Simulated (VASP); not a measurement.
B16N17, 33 atoms in the cell. The cell holds a slab with vacuum, 33 atoms: a = 10.040 Å, b = 10.040 Å, c = 13.000 Å, α = 90.00°, β = 90.00°, γ = 120.00°. The cell was built by a generator and needn't be a form met in nature.

| Item | Value |
| --- | --- |
| Program | VASP 6.6.1 |
| Task | single point |
| Functional | PBEsol |
| Potentials or basis | VASP PAW PBE potentials, release 64 (B, N) |
| Cutoff | 520 eV |
| k mesh | 1 × 1 × 1 |
| Occupations | fermi-dirac, width 0.02 eV |
| Spin | collinear spin, typed start |
| Dipole correction | no |
| Further INCAR settings | LREAL = Auto; ALGO = Normal; EDIFF = 1e-07; NBANDS = 92 |

Potentials or basis: VASP PAW PBE potentials, release 64 (B, N).

Command:

```console
$ cat potpaw_PBE.64/B/POTCAR potpaw_PBE.64/N/POTCAR > POTCAR
$ mpirun -np 1 vasp_gam > vasp.out
```

Hardware: 1 thread of Intel(R) Xeon(R) Platinum 8488C (Sapphire Rapids), on a shared host.

Question: Estimate the wall time of this run.

Answer: It took 13 min on 1 thread of Intel(R) Xeon(R) Platinum 8488C (Sapphire Rapids), with other jobs on the host, peak memory 1.5 GiB. Counts: scf iterations 30, k points 1.
